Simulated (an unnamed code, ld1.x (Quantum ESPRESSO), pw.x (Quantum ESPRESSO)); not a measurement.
**B (Z = 5): does the TM potential hold in the solid?**

```
Element                 : B (Z = 5)
Generator               : ld1.x (Quantum ESPRESSO) 7.5
Type                    : norm-conserving Troullier–Martins (Kleinman–Bylander form)
Functional              : PBE
Relativity              : scalar-relativistic
Frozen core             : [He]
Valence charge          : 3
Reference configuration : 2s2 2p1
Partial waves           : 2p (bound): rc 3.10 bohr; 3d channel at 0.1 Ry: rc 2.85 bohr; 2s (bound): rc 1.00 bohr
Local potential         : the s channel
Core correction         : a·sin(br)/r model core inside 0.90 bohr
```

Atomic tests: cutoffs needed: 55 Ry and 140 Ry (the cutoffs (Ry, on a coarse ladder) from which the occupation-weighted sum of valence levels, in a spherical-Bessel basis at the reference potential, stays within 10 and 1 mRy of its value at 400 Ry); ghost test: no extra level below or beside the all-electron valence levels (p, d, s, f tested) (spherical-Bessel basis up to 400 Ry, 20 bohr box); configuration tests: 1 of 7 tests not solved or not reliable.

Crystal test: fcc B in pw.x 7.5, no spin, 18³ k-points, Fermi–Dirac smearing 0.01 Ry, cutoffs 170/680 Ry. The reference is all-electron LAPW (unnamed code) with the same functional, mesh and smearing; V0 and B0 come from Birch–Murnaghan fits to the pressures at five volumes. Errors are pseudo minus all-electron; Δ is the rms difference of the E(V) curves that follow from these fits, minima aligned, over ±6 % about the mean V0. Mesh and smearing are coarse, so the numbers serve the comparison and aren't converged zero-temperature values; the lattice is a test structure that the element need not adopt.

```tsv
V (Å³/atom)	P all-electron (GPa)	P pseudo (GPa)
5.603	14.83	-20.81
5.751	6.76	-24.63
5.898	-0.40	-28.07
6.045	-6.74	-31.17
6.193	-12.37	-33.94
```

All-electron: a0 = 2.867 Å (V0 = 5.89 Å³/atom), B0 = 270.8 GPa.

Pseudopotential: mean pressure error (GPa): -28.14. The pressure does not cross zero within the volumes sampled, so no fit is given. The largest radius (3.10 bohr) exceeds half the bond length (1.92 bohr), so the spheres overlap, which is one possible source of error among others. This is a poor potential for the solid. Atomic configuration tests: 1 of 7 tests not solved or not reliable.

At the middle volume, how do free energy and pressure move when the wave cutoff is lowered (ecutrho kept at four times it)?

| cutoff (Ry) | shift of F (meV/atom) | shift of P (GPa) |
| --- | --- | --- |
| 76 | +18.4 | -0.95 |
| 102 | +14.6 | -0.22 |
| 136 | +4.3 | -0.64 |

Input at the middle volume:

```
&control
  calculation='scf', prefix='x', pseudo_dir='./', outdir='./tmp', tstress=.true., disk_io='none'
/
&system
  ibrav=0, nat=1, ntyp=1, ecutwfc=170, ecutrho=680, nbnd=8,
  occupations='smearing', smearing='fd', degauss=0.01
/
&electrons
  conv_thr=1e-09, mixing_beta=0.4, electron_maxstep=70
/
ATOMIC_SPECIES
B 1.0 B.UPF
CELL_PARAMETERS angstrom
  0.00000000 1.43403007 1.43403007
  1.43403007 0.00000000 1.43403007
  1.43403007 1.43403007 0.00000000
ATOMIC_POSITIONS crystal
B 0.0000 0.0000 0.0000
K_POINTS automatic
18 18 18 0 0 0
```

```bash
pw.x < B.scf.in > B.scf.out
```

Lines of the output:

```
Message from routine setup:
     using ibrav=0 with symmetry is DISCOURAGED, use correct ibrav instead
     lattice parameter (alat)  =       3.8324  a.u.
     unit-cell volume          =      39.8017 (a.u.)^3
     number of electrons       =         3.00
     number of Kohn-Sham states=            8
     kinetic-energy cutoff     =     170.0000  Ry
     charge density cutoff     =     680.0000  Ry
     scf convergence threshold =      1.0E-09
     Exchange-correlation= PBE
     number of k points=   195  Fermi-Dirac smearing, width (Ry)=  0.0100
     iteration #  1     ecut=   170.00 Ry     beta= 0.40
     total energy              =      -5.70353405 Ry
     estimated scf accuracy    <       0.00371076 Ry
     iteration #  2     ecut=   170.00 Ry     beta= 0.40
     total energy              =      -5.70331852 Ry
     estimated scf accuracy    <       0.00129027 Ry
     iteration #  3     ecut=   170.00 Ry     beta= 0.40
     total energy              =      -5.70333682 Ry
     estimated scf accuracy    <       0.00000211 Ry
     iteration #  4     ecut=   170.00 Ry     beta= 0.40
     total energy              =      -5.70333693 Ry
     estimated scf accuracy    <       0.00000009 Ry
     iteration #  5     ecut=   170.00 Ry     beta= 0.40
     total energy              =      -5.70333694 Ry
     estimated scf accuracy    <          3.2E-09 Ry
     iteration #  6     ecut=   170.00 Ry     beta= 0.40
     the Fermi energy is    14.3488 ev
!    total energy              =      -5.70333694 Ry
     estimated scf accuracy    <          5.2E-10 Ry
     smearing contrib. (-TS)   =      -0.00094657 Ry
     The total energy is F=E-TS. E is the sum of the following terms:
     one-electron contribution =       4.28022886 Ry
     hartree contribution      =       0.01327318 Ry
     xc contribution           =      -2.38243954 Ry
     ewald contribution        =      -7.61345288 Ry
     convergence has been achieved in   6 iterations
          total   stress  (Ry/bohr**3)                   (kbar)     P=     -280.72
     Message from routine punch:
     Nothing written, as per user request (disk_io='none')
```

The run at the middle volume (195 k-points, 6 iterations) took about 12 s on one core of a shared host (Neoverse-V2, 96 threads, 742 GiB, load 39).
